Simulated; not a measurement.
An input:

```yaml
crystal:
  lattice:
    - [-1.6821220742, 1.6821220742, 1.6821220742]
    - [1.6821220742, -1.6821220742, 1.6821220742]
    - [1.6821220742, 1.6821220742, -1.6821220742]
  atoms:
    - { symbol: As, position: [0.0, 0.0, 0.0] }
hamiltonian:
  xc: pbe
  pseudopotentials:
    kind: paw
    paw:
      As: "pseudopotentials/As.paw"
basis:
  ecutwfc: 420
  fft_grid_basis: typed
kpoints:
  mp_grid: { grid: [22, 22, 22], shift: [0, 0, 0] }
magnetization:
  spin_polarized: false
scf:
  occupations: { method: fermi_dirac, width: 0.1 }
```

Terminal output

```
Engine: dft, x86_64-unknown-linux-gnu
Pseudopotentials: kind: paw
Pseudopotential: As, paw, valence charge 15, recommended cutoff 420 eV (normal) 
Functional definition: PBE
  parameter kappa = 0.804
  parameter beta = 0.06672455060314922
  exchange = pbe_x(kappa = kappa, mu = beta*pi^2/3)
  correlation = pbe_c(beta = beta)
Crystal: 1 atoms, lattice volume = 19.038 Å³
Basis set: ecut = 420 eV, 369 PW (Γ)
Bands: 12, of which v1, the nominal top of the filled ones, is band 8 counted from 1 (7 counted from 0)
Symmetry: 48 space group operations
Space group: Im-3m (ITA 229), of the structure as read, at distance tolerance 2.7e-5 Å
k-points: 328 of 10648
Non-local potential: As, projectors of the file, l = 0: 2, l = 1: 2, l = 2: 3, l = 3: 1
PAW form: soft (Blöchl's): semilocal exchange-correlation on the pseudo side does not see the compensation charge
PAW one-centre angular grid: As, 590 points (default); XC on 64 Gauss nodes
Initial density: superposition of atomic densities (neutral atoms: chi_scale 0, normalization atom), corrected by the library's trained network
Initial wavefunctions: pseudopotential atomic-orbital guess
Functional: x = pbe(κ = 0.804, μ = 0.2195149727645171), c = pbe(β = 0.06672455060314922)
SCF iter   1: F=—  HF=-4855.703298 eV  |F-HF|=—  |Δ(HF+E_count)|=         —  Δρ=1.10e-3  dr2=9.07e-5  ethr=1.77e-3  ⟨swp⟩=5.0  Hψ=23274  notcnv=0
SCF iter   2: F=—  HF=-4855.703357 eV  |F-HF|=—  |Δ(HF+E_count)|=   5.88e-5  Δρ=4.97e-4  dr2=9.11e-6  ethr=6.05e-7  ⟨swp⟩=2.5  Hψ=8386  notcnv=0
SCF iter   3: F=—  HF=-4855.703397 eV  |F-HF|=—  |Δ(HF+E_count)|=   3.97e-5  Δρ=2.50e-4  dr2=2.44e-6  ethr=6.08e-8  ⟨swp⟩=2.0  Hψ=6356  notcnv=0
iter 4 did not close the SCF: its close was put off for the readings that it lacked (scf_convergence_deferred on its scf_iter line)
SCF iter   4: F=-4855.703410 eV  HF=-4855.703410 eV  |F-HF|=1.41e-7  |Δ(HF+E_count)|=   1.36e-5  Δρ=2.94e-5  dr2=4.19e-8  ethr=1.63e-8  ⟨swp⟩=2.0  Hψ=4731  notcnv=0
iter 5 did not close the SCF: its close was put off for the readings that it lacked (scf_convergence_deferred on its scf_iter line)
SCF iter   5: F=-4855.703411 eV  HF=-4855.703411 eV  |F-HF|=2.52e-10  |Δ(HF+E_count)|=   1.61e-7  Δρ=3.46e-6  dr2=1.05e-9  ethr=2.79e-10  ⟨swp⟩=2.4  Hψ=6065  notcnv=0
SCF iter   6: F=-4855.703411 eV  HF=-4855.703411 eV  |F-HF|=9.09e-13  |Δ(HF+E_count)|=  7.00e-11  Δρ=6.02e-8  dr2=7.04e-13  ethr=7.01e-12  ⟨swp⟩=1.1  Hψ=11208  notcnv=0
SCF 1 converged in 6 iterations: F = -4855.703411 eV  dr2 = 7.04e-13
SCF converged after 6 iterations
Free energy (F): -4855.703411 eV
Harris-Foulkes:  -4855.703411 eV  (|F-HF|=9.09e-13)
Internal energy: -4855.686946 eV  (E = F + TS)
E sigma→0 (E₀):  -4855.695178 eV
Entropy (-TS):   -0.016465 eV (-16.465 meV/atom)
Fermi energy:    12.438388 eV
--- Per-component energies (eV) ---
  E_band       = -205.548895
  E_kinetic    = 101.924787
  E_local      = -1450.813273  (includes V_loc(G=0)·N_el)
  E_nonlocal   = -670.997845
  E_hartree    = 829.930915
  E_xc         = -79.222057
  E_vxc        = -79.203428  (∫ρ·V_xc dr)
  E_paw        = -1834.135760  (= ΣΔE_a)
  E_vpaw       = 233.679063  (= ΣTr[D̂ρ^β])
  E_aug_tail   = 0.000010  (compensation charges beyond the density's cutoff)
  E_ewald      = -1752.373723
  E_smearing   = -0.016465  (= −TS)
  E_closure    = -0.000000  (closes the sum)
  Σ components = -4855.703411   (vs F -4855.703411, Δ=0.00e0)
```

Command:

```sh
dft run input.yaml --threads 1 --pin off --max-ram 3584MiB --backend cpu --events-out ev --progress --plain --runs-dir out
```

On 1 thread of Intel(R) Xeon(R) Platinum 8259CL CPU @ 2.50GHz (Skylake/Cascade Lake) (shared host) this took about 5.5 s of wall time and 5.1 s of CPU time.
